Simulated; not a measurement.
## Relativity in FeS

```xyz
2
Lattice="0.0000 2.4718 2.4718 2.4718 0.0000 2.4718 2.4718 2.4718 0.0000" Properties=species:S:1:pos:R:3 pbc="T T T"
Fe    0.0000    0.0000    0.0000
S     1.2359    1.2359    1.2359
```

Atom numbers follow the list: Fe1, S2.

The cell was built from the zincblende type and relaxed in the same program, and has space group F-43m; it needn't be a known or the stable phase.

The magnetic state is the one reached from the start moments; no search over orders was made, so it needn't be the ground state.

One fixed cell is solved with PBE by all-electron LAPW under different relativistic treatments. Pressure is positive in compression.

Numerical set-up: a Γ-centred 14×14×14 k mesh, Fermi–Dirac smearing of 0.08 eV, basis error target 1 meV/atom, spin-polarised from start moments Fe1 3 μB.

```
            setting  P (GPa)  spin moment on Fe1 (μB)  lowest spin-up level at Γ above −25 eV, from the valence-band top or, without a gap, the Fermi level (eV)
scalar-relativistic     0.07                     0.39                                                                                                     -15.44
   non-relativistic     1.48                     0.37                                                                                                     -15.27
```

Of two timed runs behind this (inputs of 2 atoms), the shorter took 94 s of wall time and the longer 97 s, on one thread of Intel Xeon Platinum 8259CL (Skylake/Cascade Lake) or Intel Xeon Platinum 8488C (Sapphire Rapids). Launch command: `dft run input.yaml --threads 1 --pin off --max-ram 3072MiB --backend cpu --events-out ev --progress --plain --runs-dir out`. The hosts were shared, and the program was a development build.
